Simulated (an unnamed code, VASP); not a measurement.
## One calculation of HgTe, two programs

```
CELL_PARAMETERS angstrom
4.83203 0.00000 0.00000
0.00000 4.83203 0.00000
0.00000 0.00000 4.90531
ATOMIC_POSITIONS crystal
Hg 0.00000 0.00000 0.00000
Hg 0.50000 0.50000 0.00000
Te 0.00000 0.50000 0.34310
Te 0.50000 0.00000 0.65690
```

Alike in both runs: task relaxation of cell and atoms; functional PBE; dispersion D3(BJ); k mesh 10 × 10 × 10; occupations gaussian, width 0.1 eV; no spin polarisation.

|  | VASP | unnamed code |
| --- | --- | --- |
| version | VASP 6.6.1 | unnamed code |
| potentials or method | VASP PAW PBE potentials, release 64 (Hg, Te) | scalar-relativistic, plane waves, PAW |
| plane-wave cutoff (eV) | 600 | 420 |
| valence electrons in the cell | 36 | 72 |

|  | VASP | unnamed code | unnamed code less VASP |
| --- | --- | --- | --- |
| gap on the k mesh at the Fermi level, each at its own relaxed structure (eV) | none | none | - |
| relaxed volume (Å³/atom) | 28.70 | 28.72 | +0.012 |
| relaxed cell length with the largest relative difference (Å) | 5.040 | 5.069 | +0.0295 |
| energy change over the relaxation (meV/atom) | -2 | -2 | 0.0 |

A gap of «none» marks a metal or a gap that the smearing closes. The two sets of potentials don't hold the same shells in valence.

Caveats: pairwise dispersion overbinds metals, which lowers pressure and volume. The runs have no spin-orbit coupling, so splittings on Hg, Te are missing.

How long it took:

|  | VASP | unnamed code |
| --- | --- | --- |
| wall time | not given | 241 s |
| run on | 1 core | 1 thread |
| processor | Intel Xeon Platinum 8488C (Sapphire Rapids) | Intel Xeon Platinum 8259CL (Skylake/Cascade Lake) |
| launch command | `mpirun -np 1 vasp_std > vasp.out` | `dft run input.yaml --threads 1 --pin off --max-ram 2048MiB --backend cpu --events-out ev --progress --plain --runs-dir out` |

Each run was timed once on a shared host, so it is rough. The unnamed code's time covers its whole relaxation, of 5 steps. The unnamed code was a development build. These times show the scale of the cost.
